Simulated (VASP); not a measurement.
# Settings for CdTe: equation of state

CdTe, F-43m (no. 216), 2 atoms in the cell. PBEsol; PAW potentials Te, Cd (PBE set). VASP 6.6.1.

Wanted: equilibrium volume within 1 %; bulk modulus within 5 %.

What the run is for: equation of state.

Caution: some rows' minima lie outside the volumes run, so their values are extrapolated.

The series start from Plane-wave cutoff (eV): 360; k-point mesh: 6 × 6 × 6; Volumes: 5 from 0.92 to 1.08; Precision mode (PREC): Accurate; Electronic threshold (eV): 1e-6; Aspherical gradient terms in the spheres (LASPH): yes; Start of each volume: each volume from scratch. Each series keeps the choices made before it, and each single choice may use up half of a tolerance. Times cover all steps of a run.

## Plane-wave cutoff (eV)

| Plane-wave cutoff (eV) | Equilibrium volume (Å³/atom) | Bulk modulus (GPa) | Time (s) |
|---|---|---|---|
| 220 | 34.78 | 32.38 | 19 |
| 280 | 34.31 | 41.58 | 28 |
| 320 | 34.31 | 41.24 | 30 |
| 360 | 34.3 | 41.13 | 32 |
| 410 | 34.31 | 41.25 | 34 |
| 480 | 34.31 | 41.3 | 38 |
| 580 | 34.31 | 41.22 | 53 |
| 720 (reference) | 34.31 | 41.27 | 74 |

Chosen: 280, the loosest value from which every tighter one stays within half of the tolerance.

## k-point mesh

| k-point mesh | Equilibrium volume (Å³/atom) | Bulk modulus (GPa) | Time (s) |
|---|---|---|---|
| 2 × 2 × 2 | 36.96 | 45.03 | 15 |
| 3 × 3 × 3 | 35.03 | 40.07 | 16 |
| 4 × 4 × 4 | 34.51 | 40.07 | 19 |
| 5 × 5 × 5 | 34.35 | 40.06 | 21 |
| 6 × 6 × 6 | 34.31 | 41.58 | 28 |
| 8 × 8 × 8 | 34.3 | 41.06 | 36 |
| 9 × 9 × 9 (reference) | 34.3 | 41.44 | 40 |

Chosen: 6 × 6 × 6.

## Volumes

| Volumes | Equilibrium volume (Å³/atom) | Bulk modulus (GPa) | Time (s) |
|---|---|---|---|
| 5 from 0.88 to 1.12 | 34.33 | 41.31 | 36 |
| 5 from 0.92 to 1.08 | 34.31 | 41.58 | 28 |
| 7 from 0.91 to 1.09 (reference) | 34.33 | 41.19 | 46 |

Chosen: 5 from 0.88 to 1.12.

The chosen value ran slower here than the next tighter one.

## Precision mode (PREC)

| Precision mode (PREC) | Equilibrium volume (Å³/atom) | Bulk modulus (GPa) | Time (s) |
|---|---|---|---|
| SingleN | 34.01 | 25.58 | 20 |
| Normal | 34.33 | 41.41 | 20 |
| Accurate (reference) | 34.33 | 41.31 | 36 |

Chosen: Normal.

## Electronic threshold (eV)

| Electronic threshold (eV) | Equilibrium volume (Å³/atom) | Bulk modulus (GPa) | Time (s) |
|---|---|---|---|
| 0.001 | 34.33 | 41.41 | 15 |
| 0.0001 | 34.33 | 41.41 | 16 |
| 1e-5 | 34.33 | 41.41 | 19 |
| 1e-6 | 34.33 | 41.41 | 20 |
| 1e-7 (reference) | 34.33 | 41.41 | 22 |

Chosen: 0.001.

## Aspherical gradient terms in the spheres (LASPH)

| Aspherical gradient terms in the spheres (LASPH) | Equilibrium volume (Å³/atom) | Bulk modulus (GPa) | Time (s) |
|---|---|---|---|
| no | 34.33 | 41.41 | 10 |
| yes (reference) | 34.33 | 41.41 | 15 |

Chosen: no.

## Start of each volume

| Start of each volume | Equilibrium volume (Å³/atom) | Bulk modulus (GPa) | Time (s) |
|---|---|---|---|
| each volume from scratch | 34.33 | 41.41 | 10 |
| orbitals of the volume before (WAVECAR) | 34.33 | 41.4 | 8.6 |

Chosen: orbitals of the volume before (WAVECAR); it saves 1.9 s of 10.

## All choices together

| Input | Equilibrium volume (Å³/atom) | Bulk modulus (GPa) |
|---|---|---|
| the program's defaults (naive) | 34.54 | 40.1 |
| chosen settings | 34.33 | 41.4 |
| reference settings throughout | 34.29 | 41.26 |

The tolerance is met.

## The input

INCAR:
```
SYSTEM = CdTe
  GGA = PS
  ISMEAR = 0
  SIGMA = 0.03
  LWAVE = .True.
  LCHARG = .False.
  ISIF = 2
  NSW = 0
  PREC = Normal
  LASPH = .False.
  LREAL = .False.
  ALGO = Normal
  EDIFF = 0.001
  NELM = 120
  GGA_COMPAT = .False.
  ENCUT = 280
  EFERMI = MIDGAP
```

KPOINTS:
```
Automatic mesh
0
Gamma
  6 6 6
  0 0 0
```

POSCAR.step1:
```
CdTe
1.0
    0.0000000000      3.0713001284      3.0713001284
    3.0713001284      0.0000000000      3.0713001284
    3.0713001284      3.0713001284      0.0000000000
Te Cd
1 1
Direct
    0.7500000000      0.7500000000      0.7500000000
    0.0000000000      0.0000000000      0.0000000000
```

POSCAR.step2:
```
CdTe
1.0
    0.0000000000      3.1395734784      3.1395734784
    3.1395734784      0.0000000000      3.1395734784
    3.1395734784      3.1395734784      0.0000000000
Te Cd
1 1
Direct
    0.7500000000      0.7500000000      0.7500000000
    0.0000000000      0.0000000000      0.0000000000
```

POSCAR.step3:
```
CdTe
1.0
    0.0000000000      3.2050000000      3.2050000000
    3.2050000000      0.0000000000      3.2050000000
    3.2050000000      3.2050000000      0.0000000000
Te Cd
1 1
Direct
    0.7500000000      0.7500000000      0.7500000000
    0.0000000000      0.0000000000      0.0000000000
```

POSCAR.step4:
```
CdTe
1.0
    0.0000000000      3.2678590959      3.2678590959
    3.2678590959      0.0000000000      3.2678590959
    3.2678590959      3.2678590959      0.0000000000
Te Cd
1 1
Direct
    0.7500000000      0.7500000000      0.7500000000
    0.0000000000      0.0000000000      0.0000000000
```

POSCAR.step5:
```
CdTe
1.0
    0.0000000000      3.3283887193      3.3283887193
    3.3283887193      0.0000000000      3.3283887193
    3.3283887193      3.3283887193      0.0000000000
Te Cd
1 1
Direct
    0.7500000000      0.7500000000      0.7500000000
    0.0000000000      0.0000000000      0.0000000000
```

Commands (each step's output is kept before the next begins):
```
cat potpaw_PBE.64/Te/POTCAR potpaw_PBE.64/Cd/POTCAR > POTCAR
cp POSCAR.step1 POSCAR
mpirun -np 1 vasp_std > vasp.out
cp POSCAR.step2 POSCAR
mpirun -np 1 vasp_std > vasp.out
cp POSCAR.step3 POSCAR
mpirun -np 1 vasp_std > vasp.out
cp POSCAR.step4 POSCAR
mpirun -np 1 vasp_std > vasp.out
cp POSCAR.step5 POSCAR
mpirun -np 1 vasp_std > vasp.out
```

The naive input happens to agree within the tolerance here, in 6.7 s.

The chosen input took VASP 6.6.1 8.6 s on 1 core (Intel Xeon Platinum 8488C (Sapphire Rapids)), a shared host.

## An input that fails: cutoff far too low, on coarse grids (PREC = Low)

It runs to its end, but against the unchanged starting input it is off by 7.2 % in the equilibrium volume, 696 % in the bulk modulus.

Changes against the starting input:
```
(all steps)
- PREC = Accurate
- NELM = 120
- ENCUT = 360
+ PREC = Low
+ NELM = 75
+ ENCUT = 160
```
